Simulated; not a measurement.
An input:

```yaml
crystal:
  lattice:
    - [0.0, 2.7663090443, 2.7663090443]
    - [2.7663090443, 0.0, 2.7663090443]
    - [2.7663090443, 2.7663090443, 0.0]
  atoms:
    - { symbol: Si, position: [0.5, 0.5, 0.5] }
    - { symbol: Si, position: [0.75, 0.75, 0.75] }
hamiltonian:
  xc: blyp
  pseudopotentials:
    kind: paw_fr
    paw:
      Si: "pseudopotentials/Si.paw"
basis:
  ecutwfc: 420
  fft_grid_basis: typed
kpoints:
  mp_grid: { grid: [7, 7, 7], shift: [0, 0, 0] }
magnetization:
  noncollinear: true
  spin_orbit: true
scf:
  occupations: { method: fermi_dirac, width: 0.05 }
```

Output

```
Engine: dft, x86_64-unknown-linux-gnu
Pseudopotentials: kind: paw_fr
Pseudopotential: Si, paw_fr, valence charge 4, recommended cutoff 420 eV (normal) 
Functional definition: BLYP
  parameter beta = 0.0042
  parameter a = 0.04918
  parameter b = 0.132
  parameter c = 0.2533
  parameter d = 0.349
  exchange = b88_x(beta = beta)
  correlation = lyp_c(a = a, b = b, c = c, d = d)
non-collinear run that drives no moment, with spin-orbit: no starting moment large enough to seed its density (crystal.atoms[].spin), no starting occupations that ask for one, no magnetisation constraint and no magnetic field, so the semilocal B_xc is pinned to zero
Crystal: 2 atoms, lattice volume = 42.338 Å³
Basis set: ecut = 420 eV, 869 PW (Γ), exchange–correlation on 54×54×54 points (8 copies of the dense FFT grid, shifted against one another)
Bands: 16, of which v1, the nominal top of the filled ones, is band 8 counted from 1 (7 counted from 0)
Symmetry: 48 space group operations + 48 with time reversal
Magnetic group: BNS 227.129 (UNI 1631), of the structure as read, at distance tolerance 3.5e-5 Å
k-points: 20 of 343
Projection manifold: j_resolved (fully-relativistic pseudo-atomic orbitals)
Non-local potential: Si, projectors of the file, l = 0: 2, l = 1: 4, l = 2: 4
PAW form: soft (Blöchl's): semilocal exchange-correlation on the pseudo side does not see the compensation charge
PAW frozen core: Si, regenerated for the run's functional, and the local potential with it (the file was generated under x = pbe(κ = 0.804, μ = 0.2195149727645171), c = pbe(β = 0.06672455060314922))
PAW one-centre angular grid: Si, 110 points (default); XC on 64 Gauss nodes
Initial density: superposition of atomic densities (chi_scale 0.1, normalization cell)
Initial wavefunctions: pseudopotential atomic-orbital guess
Functional: x = b88, c = lyp
SCF iter   1: F=—  HF=-1279.061005 eV  |F-HF|=—  |Δ(HF+E_count)|=         —  Δρ=4.45e-2  dr2=8.78e-1  dr2_m=0.00e0 (ungated)  ethr=3.10e-3  |M|=0.00e0 ∫|m|=0.00e0 μB  |m|>n=0.0e0 m-floor=0.0e0 τ_xc=0.0e0  β_m=0.30  ⟨swp⟩=7.0  Hψ=1095  notcnv=0  defer=2
SCF iter   2: F=—  HF=-1278.976612 eV  |F-HF|=—  |Δ(HF+E_count)|=   8.44e-2  Δρ=3.02e-2  dr2=3.73e-1  dr2_m=0.00e0 (ungated)  ethr=3.10e-3  |M|=0.00e0 ∫|m|=0.00e0 μB  |m|>n=0.0e0 m-floor=0.0e0 τ_xc=0.0e0  β_m=0.58  ⟨swp⟩=1.2  Hψ=247  notcnv=0  defer=8
SCF iter   3: F=—  HF=-1278.933224 eV  |F-HF|=—  |Δ(HF+E_count)|=   4.34e-2  Δρ=2.46e-3  dr2=1.91e-3  dr2_m=0.00e0 (ungated)  ethr=3.10e-3  |M|=0.00e0 ∫|m|=0.00e0 μB  |m|>n=0.0e0 m-floor=0.0e0 τ_xc=0.0e0  β_m=0.72  ⟨swp⟩=3.0  Hψ=273  notcnv=0  defer=8
SCF iter   4: F=—  HF=-1278.933479 eV  |F-HF|=—  |Δ(HF+E_count)|=   2.56e-4  Δρ=4.47e-4  dr2=5.64e-5  dr2_m=0.00e0 (ungated)  ethr=2.38e-5  |M|=0.00e0 ∫|m|=0.00e0 μB  |m|>n=0.0e0 m-floor=0.0e0 τ_xc=0.0e0  β_m=0.77  ⟨swp⟩=2.4  Hψ=238  notcnv=0  defer=46
SCF iter   5: F=—  HF=-1278.933494 eV  |F-HF|=—  |Δ(HF+E_count)|=   1.49e-5  Δρ=2.86e-5  dr2=1.61e-7  dr2_m=0.00e0 (ungated)  ethr=7.05e-7  |M|=0.00e0 ∫|m|=0.00e0 μB  |m|>n=0.0e0 m-floor=0.0e0 τ_xc=0.0e0  β_m=0.88  ⟨swp⟩=2.0  Hψ=240  notcnv=0  defer=46
SCF iter   6: F=-1278.933494 eV  HF=-1278.933494 eV  |F-HF|=4.64e-11  |Δ(HF+E_count)|=   1.83e-7  Δρ=1.45e-6  dr2=8.70e-10  dr2_m=0.00e0 (ungated)  ethr=1.25e-9  |M|=0.00e0 ∫|m|=0.00e0 μB  |m|>n=0.0e0 m-floor=0.0e0 τ_xc=0.0e0  ⟨swp⟩=2.1  Hψ=307  notcnv=0
SCF 1 converged in 6 iterations: F = -1278.933494 eV  dr2 = 8.70e-10
SCF converged after 6 iterations
Magnetization: |M| = 0.0000 μB,  M = (+0.0000, +0.0000, +0.0000) μB
Absolute magnetization: 0.0000 μB (∫|m|)
  site 0: m = (+0.0000, +0.0000, +0.0000) μB, |m| = 0.0000 μB  (R = 0.99 Å)
  site 1: m = (+0.0000, +0.0000, +0.0000) μB, |m| = 0.0000 μB  (R = 0.99 Å)
Free energy (F): -1278.933494 eV
Harris-Foulkes:  -1278.933494 eV  (|F-HF|=4.64e-11)
Internal energy: -1278.933491 eV  (E = F + TS)
E sigma→0 (E₀):  -1278.933493 eV
Entropy (-TS):   -0.000004 eV (-0.002 meV/atom)
Fermi energy:    6.466373 eV
--- Per-component energies (eV) ---
  E_band       = 9.573148
  E_kinetic    = 80.203377
  E_local      = -61.712382  (includes V_loc(G=0)·N_el)
  E_nonlocal   = 53.529955
  E_hartree    = 16.511760
  E_xc         = -107.917868
  E_vxc        = -89.834872  (∫ρ·V_xc dr)
  E_paw        = -1035.255221  (= ΣΔE_a)
  E_vpaw       = -5.636282  (= ΣTr[D̂ρ^β])
  E_aug_tail   = 0.000012  (compensation charges beyond the density's cutoff)
  E_ewald      = -224.321956
  E_core_change = 0.028833  (= ΣΔE_core)
  E_smearing   = -0.000004  (= −TS)
  E_closure    = -0.000000  (closes the sum)
  Σ components = -1278.933494   (vs F -1278.933494, Δ=0.00e0)
```

A run of the calculation behind this (2 atoms in its input) took 0.54 s of wall time on 4 threads (processor not recorded). The program was a development build.
